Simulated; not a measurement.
# KI: a single-point run

Wanted: a converged single-point run for KI, and a check of what comes out. The structure is shown as the input types it. The cell is built on a prototype (zincblende) and needn't be the phase found in nature.

Method: density functional or hybrid calculation with the settings of its input, plane waves (as first typed).

4 further runs of the same task are left out: 1 for a known fault of the program, 3 that didn't finish.

**1. The starting structure**

The structure is cubic, space group F-43m (No. 216). Conventional cell: a = 7.932 Å, b = 7.932 Å, c = 7.932 Å, α = 90.00°, β = 90.00°, γ = 90.00°. K (site symmetry -43m) has 4 I at 3.43 Å as nearest neighbours. I (site symmetry -43m) is surrounded by 4 K at 3.43 Å.

Coordinates:

```
K I
1.0
     0.00000    3.96589    3.96589
     3.96589    0.00000    3.96589
     3.96589    3.96589    0.00000
K I
1 1
Direct
  0.00000 0.00000 0.00000
  0.25000 0.25000 0.25000
```

**2. Input and run**

Input file input.yaml:

```yaml
crystal:
  lattice:
    - [0.0, 3.96589425, 3.96589425]
    - [3.96589425, 0.0, 3.96589425]
    - [3.96589425, 3.96589425, 0.0]
  atoms:
    - { symbol: K, position: [0.0, 0.0, 0.0] }
    - { symbol: I, position: [0.25, 0.25, 0.25] }
kpoints:
  mp_grid: { grid: [4, 4, 4] }
hamiltonian:
  xc: pbe
scf:
  occupations: { method: fixed }
  n_extra_bands: 4
  mixing: { beta: 0.005 }
  max_iter: 83
output:
  forces: true
  stress: true
  eigenvalues: true
```

Launch:

```bash
dft run input.yaml --threads 4 --pin off --max-ram 3686MiB --backend cpu --events-out ev --progress --plain --runs-dir out
```

**Question.** How will this run end, and is anything wrong with its input?

The program finished normally. That alone doesn't make the input a sound one.

In the input, scf.mixing.beta is 0.005. The risk: mixing too weak. Here it converged all the same; such a setting changes the road, not the converged state.

The test: delete scf.mixing.beta (the default then holds).

Time and hardware: of two timed runs behind this (inputs of 2 atoms), the shorter needed 0.98 s of wall time and the longer 2.1 s, on 4 threads (processor not recorded). For example: PBE single point, 0.98 s. The program was a development build.
